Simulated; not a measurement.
## CdO (zincblende) under strain

CdO built on the zincblende prototype, relaxed with r2SCAN in a PAW code. Space group F-43m (No. 216), cubic; conventional cell a = 5.071 Å, 16.30 Å³ an atom. Around Cd lie 4 O at 2.20 Å; around O lie 4 Cd at 2.20 Å.

The axes x, y and z are those of this cell:
```
CELL_PARAMETERS angstrom
0.00000 2.53572 2.53572
2.53572 0.00000 2.53572
2.53572 2.53572 0.00000
ATOMIC_POSITIONS crystal
Cd 0.00000 0.00000 0.00000
O 0.25000 0.25000 0.25000
```

Unstrained: The HSE06 gap is direct at Γ: 0.990 eV. Meshes: HSE06 6×6×6. Strains are changes of length per length. After each strain the atoms were relaxed again with r2SCAN within the symmetry that the strain leaves, so tilts or polar shifts that break it weren't tested; points keep the names that they have in the unstrained zone. Spin-unpolarised throughout. Whether this structure exists isn't addressed.

Changes of the least gap in eV (an overlap counts as a negative gap):

| strain | volume change (%) | space group | HSE06 |
| --- | --- | --- | --- |
| epitaxial -1.0 % in the xy plane, free normal strain +1.78 % | -0.2 | I-4m2 | -0.020 |
| uniaxial -5.0 % along [111] | -5.0 | R3m | -0.014 |
| isotropic +4.0 % on every length | +12.5 | F-43m | -0.054 |
| uniaxial +3.0 % along z | +3.0 | I-4m2 | -0.029 |
| isotropic +1.0 % on every length | +3.0 | F-43m | -0.007 |

Epitaxial -1.0 % in the xy plane, free normal strain +1.78 %. HSE06: the gap goes from 0.990 to 0.970 eV (-0.020 eV); with HSE06 the top three valence levels at Γ, degenerate before, become 2+1 from the top over 67 meV.

Uniaxial -5.0 % along [111], other directions held. HSE06: the gap goes from 0.990 to 0.976 eV (-0.014 eV); with HSE06 the top three valence levels at Γ, degenerate before, become 2+1 from the top over 43 meV.

Isotropic +4.0 % on every length. HSE06: the gap goes from 0.990 to 0.936 eV (-0.054 eV). For HSE06, dE_g/d ln V = -0.5 eV over this step.

Uniaxial +3.0 % along z, other directions held. HSE06: the gap goes from 0.990 to 0.961 eV (-0.029 eV); with HSE06 the top three valence levels at Γ, degenerate before, become 2+1 from the top over 69 meV.

Isotropic +1.0 % on every length. HSE06: the gap goes from 0.990 to 0.983 eV (-0.007 eV). For HSE06, dE_g/d ln V = -0.2 eV over this step.

The runs are scalar-relativistic, without spin-orbit coupling.

The meshes of the hybrids are coarse, so their gaps aren't converged to the digits shown.

The splittings at Γ are without spin-orbit coupling, which regroups them where it is of like size or larger.

Run times: 6 timed runs behind this (HSE06 single point; inputs of 2 atoms) took 28 to 40 s of wall time each (median 35 s), on 4 threads of AMD EPYC 7R43 (Zen 3). Launch command: `dft run input.yaml --threads 4 --pin off --max-ram 4608MiB --backend cpu --events-out ev --progress --plain --runs-dir out`. The hosts were shared, so the times are rough. The program was a development build.
